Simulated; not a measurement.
# Al3BSb4 (ordering on zincblende) by several functionals

All numbers come from an electronic-structure code. The cell comes from a prototype generator: it can be a known phase or a hypothetical one. No magnetic order is allowed.

The cell is an ordered 8-atom cell of Al3BSb4 on the zincblende lattice (R3m); cell and atoms were relaxed with r2SCAN. It is trigonal, R3m (No. 160); a = 4.215 Å, c = 41.697 Å in the conventional setting, 26.73 Å³ an atom. B is surrounded by 4 Sb at 2.29–2.53 Å; Al is surrounded by 4 Sb at 2.62–2.68 Å; Al is surrounded by 4 Sb at 2.62–2.66 Å; Sb is surrounded by 3 B at 2.53 Å and 1 Al at 2.68 Å; Sb is surrounded by 4 Al at 2.62–2.66 Å; Sb is surrounded by 1 B at 2.29 Å and 3 Al at 2.62 Å.

```cif
data_structure
_symmetry_space_group_name_H-M 'R3m:H'
_symmetry_Int_Tables_number 160
_cell_length_a 4.2150
_cell_length_b 4.2150
_cell_length_c 41.6974
_cell_angle_alpha 90.000
_cell_angle_beta 90.000
_cell_angle_gamma 120.000
_cell_volume 641.57
loop_
_atom_site_label
_atom_site_type_symbol
_atom_site_symmetry_multiplicity
_atom_site_Wyckoff_symbol
_atom_site_fract_x
_atom_site_fract_y
_atom_site_fract_z
_atom_site_occupancy
B1 B 3 a 0.00000 0.00000 0.00125 1
Al1 Al 3 a 0.00000 0.00000 0.25395 1
Al2 Al 3 a 0.33333 0.66667 0.16680 1
Al3 Al 3 a 0.66667 0.33333 0.07964 1
Sb1 Sb 3 a 0.00000 0.00000 0.31814 1
Sb2 Sb 3 a 0.33333 0.66667 0.23058 1
Sb3 Sb 3 a 0.66667 0.33333 0.14342 1
Sb4 Sb 3 a 0.00000 0.00000 0.05622 1
```

Relaxed lattice by functional, symmetry kept:

| functional | k mesh | a (Å) | c (Å) | volume (Å³/atom) |
| --- | --- | --- | --- | --- |
| PBE | 6×6×6 | 4.242 | 41.995 | 27.27 |
| r2SCAN | 6×6×6 | 4.215 | 41.697 | 26.73 |

On this one geometry the levels give:
```json
{"level": "PBE", "k mesh": "8×8×8", "gap (eV)": "none (overlap 0.12)", "kind": "–", "edges": "–", "least direct gap (eV)": "–", "rough cost": "70 core-seconds"}
{"level": "PBE+SOC", "k mesh": "8×8×8", "gap (eV)": "0.06", "kind": "indirect", "edges": "Γ → T", "least direct gap (eV)": "0.19", "rough cost": "7 core-minutes"}
{"level": "r2SCAN", "k mesh": "8×8×8", "gap (eV)": "none (overlap 0.04)", "kind": "–", "edges": "–", "least direct gap (eV)": "–", "rough cost": "110 core-seconds"}
{"level": "HSE06", "k mesh": "4×4×4", "gap (eV)": "0.20", "kind": "direct", "edges": "Γ", "least direct gap (eV)": "0.20", "rough cost": "15 core-minutes"}
```
All runs use a smearing of 0.02 eV.
Wave cutoffs: 420 eV, 500 eV (r2SCAN).
Costs come from shared machines and give only the order; PBE's includes the band path. The runs had 4 threads of Intel(R) Xeon(R) Platinum 8488C (Sapphire Rapids), on a shared host.

HSE06 gives a direct gap of 0.20 eV at Γ. With PBE+SOC the valence top lies at Γ and the conduction bottom at T, 0.06 eV higher; the smallest vertical gap, at T, is 0.19 eV. (With 0.02 eV of smearing so small a gap leaves both edges partly filled, and it could close between the points sampled.)

The levels disagree on the kind of gap: direct with HSE06; indirect with PBE+SOC; no gap with PBE, r2SCAN.

Only the levels marked +SOC include spin-orbit coupling.

Overlapping bands make a metal at that level, for which these meshes are coarse; small forces, stresses and energy differences are uncertain. A small overlap in a semilocal functional can be an artefact that a hybrid or GW lifts.

Small gaps with spin-orbit coupling can be splittings of inverted bands, not the fundamental gap; semilocal functionals often invert bands that the real crystal keeps in order.
